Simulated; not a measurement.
**Field gradients at the nuclei in LiNbZnO₄**

The cell is a COD entry whose atoms were relaxed with PBE, the cell held.

Space group P4_322 (No. 95); a = 6.0804, c = 8.3988 Å.

```
site  Wyckoff  site symmetry       x       y       z
  Li       4a            .2.  0.2179  0.0000  0.2500
  Nb       4b            .2.  0.5000  0.2133  0.0000
  Zn       4c            ..2  0.2581  0.2581  0.6250
 O13       8d              1  0.2619  0.0171  0.9979
 O21       8d              1  0.2651  0.4818  0.0162
```

One atom of each set is listed.

The numbers come from a DFT calculation (r2SCAN, plane waves and PAW, scalar-relativistic, 500 eV cutoff, Γ-centred 4×4×3 k-points, Fermi–Dirac smearing 0.02 eV).

Conventions: |V_zz| ≥ |V_yy| ≥ |V_xx|, η = (V_xx − V_yy)/V_zz, C_Q = eQV_zz/h. ν_Q = 3|C_Q|/[2I(2I − 1)].

7Li: I = 3/2, Q = -40.10 mb; Nb-93: I = 9/2, Q = -320.0 mb; Zn-67: I = 5/2, Q = 122.0 mb; 17O: I = 5/2, Q = -25.58 mb. Quadrupole moments are those of Pyykkö's year-2017 table.

Q: Give the quadrupolar parameters of the distinct sites.

A: 

| site | atoms | first shell | C_Q (MHz) | η | ν_Q (MHz) |
| --- | --- | --- | --- | --- | --- |
| Li | 4 | 6 O at 2.01–2.28 Å | -0.058 | 0.66 | 0.029 |
| Nb | 4 | 6 O at 1.88–2.17 Å | 22.8 | 0.99 | 0.952 |
| Zn | 4 | 4 O at 1.97–1.98 Å | 2.05 | 0.56 | 0.307 |
| O13 | 8 | 1 Nb at 1.88 Å, 1 Zn at 1.97 Å, 2 Li at 2.01–2.14 Å | -2.46 | 0.51 | 0.369 |
| O21 | 8 | 1 Zn at 1.98 Å, 2 Nb at 1.99–2.17 Å, 1 Li at 2.28 Å | -2.40 | 0.33 | 0.360 |

At O21 V_zz points along its one bond to Zn (within 7°).

Without spin–orbit coupling (the program notes it for Nb) the gradients can shift by some per cent, and by up to a factor of two, as the program warns. With these PAW files V_zz is typically within 2 to 3 % of all-electron values, but misses above 10 % occur on Li, Zn. Where η is near 1 the sign of V_zz means little.

Timing: the run behind this (28 atoms in its input) needed 85 s of wall time on one thread of Intel Xeon 6975P-C (Granite Rapids). The command was `dft run input.yaml --threads 1 --pin off --max-ram 3072MiB --backend cpu --events-out ev --progress --plain --runs-dir out`. The host was shared, and the program was a development build.
